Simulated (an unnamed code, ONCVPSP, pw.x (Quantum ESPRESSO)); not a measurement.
Equation-of-state test of one ONCV potential (B)

* Element: boron
* Generator: ONCVPSP 4.0.1.1 (patched build)
* Type: optimised norm-conserving Vanderbilt (ONCV)
* Functional: PBE
* Relativity: scalar-relativistic
* Frozen core: [He]
* Valence charge: 3
* Reference configuration: 2s2 2p1
* Partial waves: 2s: rc 1.45 bohr, ncon 4, nbas 8, qcut 4 1/bohr, 2 projectors, debl 2.2 Ha; 2p: rc 2.30 bohr, ncon 4, nbas 8, qcut 4.9 1/bohr, 2 projectors, debl 3 Ha; d scattering state at 0.44 Ha: rc 2.25 bohr, ncon 3, nbas 7, qcut 5 1/bohr, 2 projectors, debl 2.8 Ha
* Local potential: polynomial inside 1.30 bohr (lpopt 3, dvloc0 3 Ha)
* Core correction: none

Crystal test: fcc B in pw.x 7.5, no spin, 18³ k-points, Fermi–Dirac smearing 0.01 Ry, cutoffs 170/680 Ry. The reference is all-electron LAPW (unnamed code) with the same functional, mesh and smearing; V0 and B0 come from Birch–Murnaghan fits to the pressures at five volumes. Errors are pseudo minus all-electron; Δ is the rms difference of the E(V) curves that follow from these fits, minima aligned, over ±6 % about the mean V0. Mesh and smearing are coarse, so the numbers serve the comparison and aren't converged zero-temperature values; the lattice is a test structure that the element need not adopt.

```json
{"V (Å³/atom)": "5.603", "P all-electron (GPa)": "14.83", "P pseudo (GPa)": "3.73"}
{"V (Å³/atom)": "5.751", "P all-electron (GPa)": "6.76", "P pseudo (GPa)": "-3.30"}
{"V (Å³/atom)": "5.898", "P all-electron (GPa)": "-0.40", "P pseudo (GPa)": "-9.53"}
{"V (Å³/atom)": "6.045", "P all-electron (GPa)": "-6.74", "P pseudo (GPa)": "-15.04"}
{"V (Å³/atom)": "6.193", "P all-electron (GPa)": "-12.37", "P pseudo (GPa)": "-19.92"}
```

All-electron: a0 = 2.867 Å (V0 = 5.89 Å³/atom), B0 = 270.8 GPa.

Pseudopotential: mean pressure error (GPa): -9.23; a0 (Å): 2.832; a0 error (%): -1.20; B0 error (%): -0.2; Δ (meV/atom): 12.5. The largest radius (2.30 bohr) exceeds half the bond length (1.92 bohr), so the spheres overlap, which is one possible source of error among others. This is a poor potential for the solid.

Task: At the middle volume, how do free energy and pressure move when the wave cutoff is lowered (ecutrho kept at four times it)?

Result:

| cutoff (Ry) | shift of F (meV/atom) | shift of P (GPa) |
| --- | --- | --- |
| 76 | +17.0 | -0.62 |
| 102 | +11.0 | +0.17 |
| 136 | +5.5 | -0.50 |

The run at the middle volume (195 k-points, 5 iterations) took about 26 s on one core of a shared host (Neoverse-N1, 64 threads, 124 GiB, load 56).
